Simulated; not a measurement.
# Structure search for ZnCd3Se3S

These are results of an electronic-structure code, DFT PBE, scalar-relativistic, plane waves, PAW, not measurements. All cells share a 420 eV cutoff and Γ-centred k meshes spaced at most about 0.3 Å⁻¹ (2π included). No spin polarisation.

Formation energies are uncorrected and refer to the elements' standard structures at the same level.

These are static total energies at zero pressure. Larger cells and other orderings weren't all tried, so the list isn't exhaustive. Kohn–Sham gaps at this level usually fall short of measured ones. The reference forms of S and Se are held partly by dispersion forces, which this level lacks.

Invented guesses were relaxed alike, and ends that match in structure were merged. ΔE counts from the first row. Coordination counts S or Se atoms around Cd and Zn (for each partner element, those within 1.25 times its shortest distance or 1.15 times the sum of covalent radii, where it is the nearest in units of that sum or under 1.3).

| # | reached from | type and space group | atoms | Å³/atom | coordination | ΔE (meV/atom) | gap on mesh (eV) |
| --- | --- | --- | --- | --- | --- | --- | --- |
| 1 | a cell proposed by chemical analogy | R3m (No. 160) | 8 | 27.1 | Zn 4, Cd 4 | 0 | 0.70 |
| 2 | a cell proposed by chemical analogy | Pmm2 (No. 25) | 8 | 27.1 | Zn 4, Cd 4 | 3 | 0.64 |
| 3 | a cell proposed by chemical analogy | P3m1 (No. 156) | 8 | 27.3 | Zn 4, Cd 4 | 29 | 0.51 |
| 4 | a cell proposed by chemical analogy | P3m1 (No. 156) | 8 | 27.3 | Zn 4, Cd 4 | 29 | 0.53 |
| 5 | TaCu3Se3S type (R3m) | R3m (No. 160) | 8 | 31.3 | Zn 4, Cd 4 | 111 | 1.00 |

The lowest: Space group R3m (No. 160), trigonal, a = 8.511 Å, c = 10.376 Å. Zn is surrounded by 1 S at 2.39 Å and 3 Se at 2.50 Å; around Cd lie 1 S at 2.59 Å and 3 Se at 2.66–2.67 Å; Se is surrounded by 1 Zn at 2.50 Å and 3 Cd at 2.66–2.67 Å; S is surrounded by 1 Zn at 2.39 Å and 3 Cd at 2.59 Å. Its energy over the elements is −0.651 eV/atom. A negative formation energy is needed for stability but isn't enough: competing phases decide. An observed structure of this formula, if there is one, may be missing.

```xyz
8
Lattice="4.2556 2.4570 3.4586 -4.2556 2.4570 3.4586 0.0000 -4.9140 3.4586" Properties=species:S:1:pos:R:3 pbc="T T T"
Zn    0.0000    0.0000   10.2921
Cd   -2.0835    1.2029    6.9482
Cd    2.0835    1.2029    6.9482
Cd    0.0000   -2.4058    6.9482
Se   -2.2339    1.2897    4.2797
Se    2.2339    1.2897    4.2797
Se    0.0000   -2.5795    4.2797
S     0.0000    0.0000    7.9036
```

The second: Space group Pmm2 (No. 25), orthorhombic, a = 4.220 Å, b = 4.246 Å, c = 12.104 Å. Around Zn lie 2 S at 2.43 Å and 2 Se at 2.51 Å; around Cd on its first site lie 4 Se at 2.66 Å; around Se on its first site lie 4 Cd at 2.66 Å; S is surrounded by 2 Zn at 2.43 Å and 2 Cd at 2.58 Å; 4 more sites not described. Counting S or Se atoms around Cd and Zn, the first and the second both have Zn 4, Cd 4. Cells relaxed within their symmetry can be saddle points. Some types were kept out of the candidates beforehand, so the set may lack a known form.
